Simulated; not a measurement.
Relaxing B₂O

Computed with DFT PBE, scalar-relativistic, plane waves, PAW.

The start puts B₂O on the anti-fluorite structure type (Fm-3m, No. 225), with O in place of Ca, B in place of F, at a guessed volume.

The final relaxation ran on this input, with the default PAW datasets:

```yaml
crystal:
  lattice:
    - [0.0, 2.4612918543, 2.4612918543]
    - [2.4612918543, 0.0, 2.4612918543]
    - [2.4612918543, 2.4612918543, 0.0]
  atoms:
    - { symbol: B, position: [0.25, 0.25, 0.25] }
    - { symbol: B, position: [0.75, 0.75, 0.75] }
    - { symbol: O, position: [0.0, 0.0, 0.0] }
basis:
  ecutwfc: 420
kpoints:
  mp_grid: { grid: [16, 16, 16] }
hamiltonian:
  xc: pbe
scf:
  occupations: { method: gaussian, width: 0.1 }
output:
  forces: true
  stress: true
  eigenvalues: true
  write_density: true
  write_potential: true
  elf: true
  volumetric_format: npy
relax:
  adjacent_minimum: "off"
  f_tol: 0.01
  max_steps: 80
  cell: { stress_tol: 0.05 }
```

Launched as:

```bash
dft run input.yaml --threads 1 --pin off --max-ram 2560MiB --backend cpu --events-out ev --progress --plain --runs-dir out
```

Time: 5.6 s on 1 thread of Intel(R) Xeon(R) 6975P-C (Granite Rapids) (shared host), peak memory 0.39 GiB.

The program printed at the end:

```
SCF converged after 6 iterations
Free energy (F): -869.865679 eV
Harris-Foulkes:  -869.865679 eV  (|F-HF|=3.41e-13)
Internal energy: -869.859154 eV  (E = F + TS)
E sigma→0 (E₀):  -869.862417 eV
Entropy (-TS):   -0.006526 eV (-2.175 meV/atom)
Fermi energy:    6.942468 eV
--- Per-component energies (eV) ---
  E_band       = -11.728707
  E_kinetic    = 242.199345
  E_local      = -414.536059  (includes V_loc(G=0)·N_el)
  E_nonlocal   = 79.718432
  E_hartree    = 139.791002
  E_xc         = -130.553854
  E_vxc        = -160.628777  (∫ρ·V_xc dr)
  E_paw        = -312.456394  (= ΣΔE_a)
  E_vpaw       = -38.065818  (= ΣTr[D̂ρ^β])
  E_aug_tail   = 0.002166  (compensation charges beyond the density's cutoff)
  E_ewald      = -474.023792
  E_smearing   = -0.006526  (= −TS)
  E_closure    = 0.000000  (closes the sum)
  Σ components = -869.865679   (vs F -869.865679, Δ=0.00e0)
--- Forces (eV/Å), atoms counted from 1 ---
  atom   1  B      0.00000000     0.00000000     0.00000000
  atom   2  B      0.00000000     0.00000000     0.00000000
  atom   3  O      0.00000000     0.00000000     0.00000000
  max |Σ_I F_I| component: 1.11e-16 eV/Å
--- Stress (GPa, compression-positive) ---
        0.042895       0.000000       0.000000
        0.000000       0.042895       0.000000
        0.000000       0.000000       0.042895
  P = ⅓ Tr σ = 0.0429 GPa (0.429 kbar)
--- Relaxed structure (3 steps of the walk, 3 accepted, 1 SCFs on fresh bases) ---
  F+E_penalty+E_count = -869.86567948 eV   max|allowed force component| = 4.780e-16 eV/Å   (the final SCF, on the basis selected at the relaxed cell)
  cell:  # Å, volume = 30.0541 Å³
    - [0.000000, 2.467692, 2.467692]
    - [2.467692, 0.000000, 2.467692]
    - [2.467692, 2.467692, 0.000000]
  atoms:
    - { symbol: B, position: [0.250000, 0.250000, 0.250000] }
    - { symbol: B, position: [0.750000, 0.750000, 0.750000] }
    - { symbol: O, position: [0.000000, 0.000000, 0.000000] }
```

Absolute energies hang on the potentials; compare differences alone.

The result has space group Fm-3m (No. 225). B has 4 O at 2.14 Å and 6 B at 2.47 Å; around O lie 8 B at 2.14 Å.

Against the elements it lies at 2.31 eV/atom. The zero of energy is the elements' standard structures at the same level (O₂ as a molecule); no fitted shifts are applied.

The k mesh leaves about 4 meV/atom of noise in metals.

Symmetry constrained the relaxation, so the result can be a saddle point.